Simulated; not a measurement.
Computed with DFT PBE, scalar-relativistic, plane waves, PAW. Cutoff 420 eV, Γ-centred meshes of about 0.25 Å⁻¹ or finer for metals and 0.3 Å⁻¹ for insulators (2π included), Gaussian smearing. No spin polarisation.

Temperature and zero-point effects are left out.

Two relaxed structures of Ta2SiO3:

A.

```xyz
12
Lattice="5.0150 0.0000 0.0000 -0.1225 5.0575 0.0000 -0.0916 -0.0548 6.7812" Properties=species:S:1:pos:R:3 pbc="T T T"
Ta    3.5482    0.0027    5.4448
Ta    1.2719    2.4979    5.4166
Ta    1.2527    5.0000    1.3364
Ta    3.5290    2.5048    1.3646
Si    2.3825    3.7706    3.4331
Si    2.4183    1.2321    3.3481
O     4.8924    1.2859    4.9733
O    -0.1167    3.8239    5.7249
O     2.3450    1.2050    6.6767
O    -0.0915    3.7168    1.8079
O     4.9176    1.1787    1.0563
O     2.4558    3.7976    0.1045
```

B.

```xyz
6
Lattice="3.0348 0.0000 0.0000 0.0000 3.3767 4.1404 0.0000 -3.3767 4.1404" Properties=species:S:1:pos:R:3 pbc="T T T"
Ta    1.5174    0.0000    3.9018
Ta    0.0000    0.0000    0.2908
Si    0.0000    0.0000    5.9284
O     1.5174    2.1051    4.0136
O     1.5174   -2.1051    4.0136
O     0.0000    0.0000    2.3881
```

Task: Which would you expect to be lower, and how large is the difference?

Result: A is lower, by 188 meV/atom. A has space group P-1 (No. 2), 14.3 Å³/atom and no gap on its mesh; B has space group Amm2 (No. 38), 14.1 Å³/atom and no gap. The shortest distance is 1.90 Å (Ta–O) in A and 2.02 Å (Ta–O) in B. A holds Si–Si chains (shortest 2.52 Å); in B the shortest Si–Si distance is 3.03 Å. In A, around Ta on its first site lie 2 O at 1.92–1.94 Å, 1 O at 2.10 Å, 1 O at 2.22 Å and 2 Si at 2.61–2.68 Å; Si has 2 Si at 2.52–2.54 Å and 4 Ta at 2.61–2.68 Å; O on its first site is surrounded by 2 Ta at 1.90–1.92 Å; 3 more sites not described. In B, Ta on its first site has 4 O at 2.11–2.14 Å, 2 Si at 2.53 Å and 2 Ta at 3.03 Å; around Si lie 3 Ta at 2.53–2.64 Å; O on a site of symmetry m is surrounded by 3 Ta at 2.02–2.11 Å; 2 more sites not described. Both come from trial cells of a structure search.

These runs have no spin–orbit coupling, which can matter for Ta. Trial moments fell under 0.15 μB along the way in P-1 and Amm2; another start might hold them. With atoms moved at random, A came back. B had no clear such test and can be a saddle point.

Wall time of the runs, where recorded: PBE single point (4 runs, 6 to 12 atoms), 18 to 64 s each on one thread; PBE cell relaxation (2 runs, 6 to 12 atoms), 90 s to 5.8 min each on one thread; PBE phonon run, 9.5 min on 3 threads. They ran on Intel Xeon Platinum 8488C (Sapphire Rapids). Launch command of the longest: `dft run input.yaml --threads 3 --pin off --max-ram 7680MiB --backend cpu --events-out ev --progress --plain --runs-dir out`. The times give a sense of scale, and aren't a controlled comparison. The hosts were shared with other jobs. The program was a development build.
